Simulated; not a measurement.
An input:

```yaml
crystal:
  lattice:
    - [3.4885280384, 0.0, 0.0]
    - [-1.7442640192, 3.0211539031, 0.0]
    - [0.0, 0.0, 5.6315300033]
  atoms:
    - { symbol: "Y", position: [0.3333333333, 0.6666666667, 0.25], spin: 0.402 }
    - { symbol: "Y", position: [0.6666666667, 0.3333333333, 0.75], spin: 0.402 }
hamiltonian:
  xc: r2scan
  pseudopotentials:
    kind: paw
    paw:
      "Y": "pseudopotentials/Y.paw"
basis:
  ecutwfc: 500
  fft_grid_basis: typed
kpoints:
  mp_grid: { grid: [16, 16, 9], shift: [0, 0, 0] }
magnetization:
  spin_polarized: true
scf:
  occupations: { method: fermi_dirac, width: 0.05 }
output:
  stress: true
```

Output

```
Engine: dft, aarch64-unknown-linux-gnu
Pseudopotentials: kind: paw
Pseudopotential: Y, paw, valence charge 11, recommended cutoff 500 eV (meta_gga) 
Functional definition: r2SCAN
  parameter k0 = 0.174
  parameter k1 = 0.065
  parameter a1 = 4.9479
  exchange = r2scan_x(k0 = k0, k1 = k1, a1 = a1)
  correlation = r2scan_c
Crystal: 2 atoms, lattice volume = 59.353 Å³
Basis set: ecut = 500 eV, 1509 PW (Γ), exchange–correlation on 108×108×180 points (64 copies of the dense FFT grid, shifted against one another)
Bands: 16, of which v1, the nominal top of the filled ones, is band 11 counted from 1 (10 counted from 0)
Symmetry: 24 space group operations
Space group: P63/mmc (ITA 194), of the structure as read, at distance tolerance 3.9e-5 Å
Magnetic group: BNS 194.263 (UNI 1493), of the structure as read, at distance tolerance 3.9e-5 Å
k-points: 150 of 2304
Non-local potential: Y, projectors of the file, l = 0: 3, l = 1: 2, l = 2: 2, l = 3: 1
PAW form: soft (Blöchl's): semilocal exchange-correlation on the pseudo side does not see the compensation charge
PAW frozen core: Y, regenerated for the run's functional (the file was generated under x = pbe(κ = 0.804, μ = 0.2195149727645171), c = pbe(β = 0.06672455060314922))
PAW one-centre angular grid: Y, 590 points (default); XC on 160 Gauss nodes
Initial density: superposition of atomic densities (chi_scale 0.1, normalization cell)
Starting moments: Σ|m| = 0.804 μB on 2 of 2 sites
Initial wavefunctions: pseudopotential atomic-orbital guess
Functional: x = r2scan, c = r2scan; τ floored in thin density (d = 2e-4 eV/Å³)
iter 1 solved again at ethr=9.96e-4 eV; its pass at ethr=3.10e-3 eV (dr2=2.19e-1 eV) is discarded
SCF iter   1: F=—  HF=-7719.104473 eV  |F-HF|=—  |Δ(HF+E_count)|=         —  Δρ=1.17e-2 (↑1.17e-2 ↓6.61e-3)  dr2=2.44e-1  dr2_τ=2.15e-3  dr2_m=8.83e-3  M=0.608 μB ∫|m|=0.608 μB  β_m=1.00  ethr=9.96e-4  ⟨swp⟩=2.0  Hψ=28985  notcnv=0
Mixer restart at iter 1: flushing history
spin=Collinear: Kerker preconditioning applied to the charge; magnetization (m = ρ↑ − ρ↓) channel mixes plain (no charge-response kernel on spin).
SCF iter   2: F=—  HF=-7719.290219 eV  |F-HF|=—  |Δ(HF+E_count)|=         —  Δρ=7.30e-3 (↑7.30e-3 ↓6.32e-3)  dr2=1.40e-1  dr2_τ=2.50e-4  dr2_m=1.46e-3  M=0.640 μB ∫|m|=0.640 μB  β_m=1.00  ethr=9.96e-4  ⟨swp⟩=2.5  Hψ=8096  notcnv=0
Mixer restart at iter 2: flushing history
SCF iter   3: F=—  HF=-7719.304864 eV  |F-HF|=—  |Δ(HF+E_count)|=   1.46e-2  Δρ=5.78e-3 (↑5.78e-3 ↓5.67e-3)  dr2=9.05e-2  dr2_τ=3.14e-4  dr2_m=2.76e-3  M=0.823 μB ∫|m|=0.826 μB  β_m=0.36  ethr=6.36e-4  ⟨swp⟩=2.0  Hψ=6657  notcnv=0  κ⁻¹=1.0e0(r=1)
SCF iter   4: F=—  HF=-7719.330651 eV  |F-HF|=—  |Δ(HF+E_count)|=   2.58e-2  Δρ=3.51e-3 (↑2.21e-3 ↓3.51e-3)  dr2=8.17e-3  dr2_τ=3.43e-4  dr2_m=2.98e-3  M=1.176 μB ∫|m|=1.213 μB  β_m=1.00  ethr=4.11e-4  ⟨swp⟩=2.6  Hψ=9747  notcnv=0  κ⁻¹=2.0e-2(r=2)
SCF iter   5: F=—  HF=-7719.351880 eV  |F-HF|=—  |Δ(HF+E_count)|=   2.12e-2  Δρ=1.64e-3 (↑1.11e-3 ↓1.64e-3)  dr2=2.52e-3  dr2_τ=3.76e-5  dr2_m=3.62e-4  M=1.259 μB ∫|m|=1.303 μB  β_m=1.00  ethr=3.71e-5  ⟨swp⟩=2.0  Hψ=9437  notcnv=0  κ⁻¹=1.6e-2(r=3)
SCF iter   6: F=—  HF=-7719.351296 eV  |F-HF|=—  |Δ(HF+E_count)|=   5.84e-4  Δρ=7.31e-4 (↑7.31e-4 ↓6.86e-4)  dr2=8.77e-4  dr2_τ=9.71e-6  dr2_m=3.26e-5  M=1.275 μB ∫|m|=1.320 μB  β_m=1.00  ethr=1.14e-5  ⟨swp⟩=2.5  Hψ=8239  notcnv=0  κ⁻¹=4.3e-3(r=4)
SCF iter   7: F=—  HF=-7719.350539 eV  |F-HF|=—  |Δ(HF+E_count)|=   7.57e-4  Δρ=2.97e-4 (↑2.97e-4 ↓2.48e-4)  dr2=1.19e-4  dr2_τ=1.54e-6  dr2_m=1.73e-5  M=1.279 μB ∫|m|=1.326 μB  β_m=1.00  ethr=3.99e-6  ⟨swp⟩=2.0  Hψ=5796  notcnv=0  κ⁻¹=7.8e-4(r=5)
SCF iter   8: F=—  HF=-7719.350834 eV  |F-HF|=—  |Δ(HF+E_count)|=   2.95e-4  Δρ=1.11e-4 (↑1.04e-4 ↓1.11e-4)  dr2=2.20e-5  dr2_τ=2.35e-7  dr2_m=1.32e-6  M=1.279 μB ∫|m|=1.329 μB  β_m=1.00  ethr=5.39e-7  ⟨swp⟩=2.0  Hψ=7944  notcnv=0  κ⁻¹=4.8e-5(r=6)
SCF iter   9: F=—  HF=-7719.350777 eV  |F-HF|=—  |Δ(HF+E_count)|=   5.66e-5  Δρ=8.28e-5 (↑6.26e-5 ↓8.28e-5)  dr2=8.39e-6  dr2_τ=1.79e-7  dr2_m=1.16e-6  M=1.282 μB ∫|m|=1.332 μB  β_m=1.00  ethr=9.98e-8  ⟨swp⟩=2.0  Hψ=8038  notcnv=0  κ⁻¹=8.9e-6(r=7)
SCF iter  10: F=—  HF=-7719.350795 eV  |F-HF|=—  |Δ(HF+E_count)|=   1.79e-5  Δρ=5.05e-5 (↑4.12e-5 ↓5.05e-5)  dr2=1.33e-6  dr2_τ=7.01e-8  dr2_m=8.54e-7  M=1.287 μB ∫|m|=1.338 μB  β_m=1.00  ethr=3.81e-8  ⟨swp⟩=2.0  Hψ=8104  notcnv=0  κ⁻¹=4.2e-6(r=8)
SCF iter  11: F=—  HF=-7719.350804 eV  |F-HF|=—  |Δ(HF+E_count)|=   9.37e-6  Δρ=2.51e-5 (↑1.79e-5 ↓2.51e-5)  dr2=3.07e-7  dr2_τ=1.52e-8  dr2_m=1.30e-7  M=1.291 μB ∫|m|=1.341 μB  β_m=1.00  ethr=6.02e-9  ⟨swp⟩=2.0  Hψ=7928  notcnv=0  κ⁻¹=1.5e-6(r=8)
SCF iter  12: F=—  HF=-7719.350797 eV  |F-HF|=—  |Δ(HF+E_count)|=   7.36e-6  Δρ=1.39e-5 (↑9.20e-6 ↓1.39e-5)  dr2=1.42e-7  dr2_τ=4.83e-9  dr2_m=1.90e-8  M=1.292 μB ∫|m|=1.342 μB  β_m=1.00  ethr=1.39e-9  ⟨swp⟩=2.2  Hψ=8308  notcnv=0  κ⁻¹=3.4e-6(r=8)
SCF iter  13: F=—  HF=-7719.350795 eV  |F-HF|=—  |Δ(HF+E_count)|=   2.15e-6  Δρ=4.89e-6 (↑4.89e-6 ↓3.38e-6)  dr2=2.38e-8  dr2_τ=2.88e-10  dr2_m=2.80e-9  M=1.291 μB ∫|m|=1.343 μB  β_m=1.00  ethr=6.46e-10  ⟨swp⟩=2.7  Hψ=8609  notcnv=0  κ⁻¹=2.5e-6(r=8)
SCF iter  14: F=—  HF=-7719.350795 eV  |F-HF|=—  |Δ(HF+E_count)|=   4.46e-8  Δρ=2.57e-6 (↑2.57e-6 ↓1.85e-6)  dr2=5.63e-9  dr2_τ=4.33e-11  dr2_m=1.19e-9  M=1.291 μB ∫|m|=1.342 μB  β_m=1.00  ethr=1.08e-10  ⟨swp⟩=2.1  Hψ=7690  notcnv=0  κ⁻¹=4.2e-6(r=8)
SCF iter  15: F=—  HF=-7719.350795 eV  |F-HF|=—  |Δ(HF+E_count)|=   1.30e-7  Δρ=1.13e-6 (↑1.13e-6 ↓1.02e-6)  dr2=7.18e-10  dr2_τ=4.10e-11  dr2_m=3.81e-10  M=1.291 μB ∫|m|=1.342 μB  β_m=1.00  ethr=2.56e-11  ⟨swp⟩=1.8  Hψ=14934  notcnv=0  κ⁻¹=3.6e-6(r=8)
SCF iter  16: F=-7719.350795 eV  HF=-7719.350795 eV  |F-HF|=5.41e-10  |Δ(HF+E_count)|=   4.27e-9  Δρ=4.98e-7 (↑4.98e-7 ↓4.73e-7)  dr2=1.59e-10  dr2_τ=1.02e-11  dr2_m=4.26e-11  M=1.291 μB ∫|m|=1.342 μB  ethr=3.26e-12  ⟨swp⟩=3.0  Hψ=10194  notcnv=0
SCF 1 converged in 16 iterations: F = -7719.350795 eV  dr2 = 1.59e-10
this state was not tested for a lower state beside it, because the mixer in use, unlike msr1, does not test its closes by its own steps (another_mixer; see scf.mixing.algorithm and scf.lower_state_search)
SCF converged after 16 iterations
Magnetization: 1.2913 μB (11.6457 up, 10.3543 down)
Absolute magnetization: 1.3424 μB (∫|ρ↑−ρ↓|, with the PAW one-centre terms)
Spin contamination: 0.0404 ħ² per cell (⟨S²⟩ above its minimum at these occupations)
Per-site moments (μB) at R_I (Å): [(0.385266027150241, 1.4280569983559603), (0.385266027150241, 1.4280569983559603)]
Free energy (F): -7719.350795 eV
Harris-Foulkes:  -7719.350795 eV  (|F-HF|=5.41e-10)
Internal energy: -7719.336530 eV  (E = F + TS)
E sigma→0 (E₀):  -7719.343662 eV
Entropy (-TS):   -0.014264 eV (-7.132 meV/atom)
Fermi energy:    10.645908 eV
--- Per-component energies (eV) ---
  E_band       = -230.028244
  E_kinetic    = 612.740723
  E_local      = -1150.165204  (includes V_loc(G=0)·N_el)
  E_nonlocal   = 100.238734
  E_hartree    = 363.815428
  E_xc         = -336.745662
  E_vxc        = -445.262264  (∫ρ·V_xc dr)
  E_paw        = -5683.567847  (= ΣΔE_a)
  E_vpaw       = -99.555538  (= ΣTr[D̂ρ^β])
  E_aug_tail   = 0.000007  (compensation charges beyond the density's cutoff)
  E_vtau       = 24.344492  (kinetic-family band-sum trace: ∫τ·v_τ [+ j·A + Jᵃ·Aᵃ] dr)
  E_ewald      = -1625.344801
  E_core_change = -0.307907  (= ΣΔE_core)
  E_smearing   = -0.014264  (= −TS)
  E_closure    = 0.000000  (closes the sum)
  Σ components = -7719.350795   (vs F -7719.350795, Δ=0.00e0)
--- Stress (GPa, compression-positive) ---
        6.632294      -0.000000       0.000000
       -0.000000       6.632294      -0.000000
        0.000000      -0.000000       5.889588
  P = ⅓ Tr σ = 6.3847 GPa (63.847 kbar)
```

A run of the r2SCAN equation of state behind this (2 atoms in its input) took 31 s (wall time) on 4 threads (processor not recorded). The program was a development build.
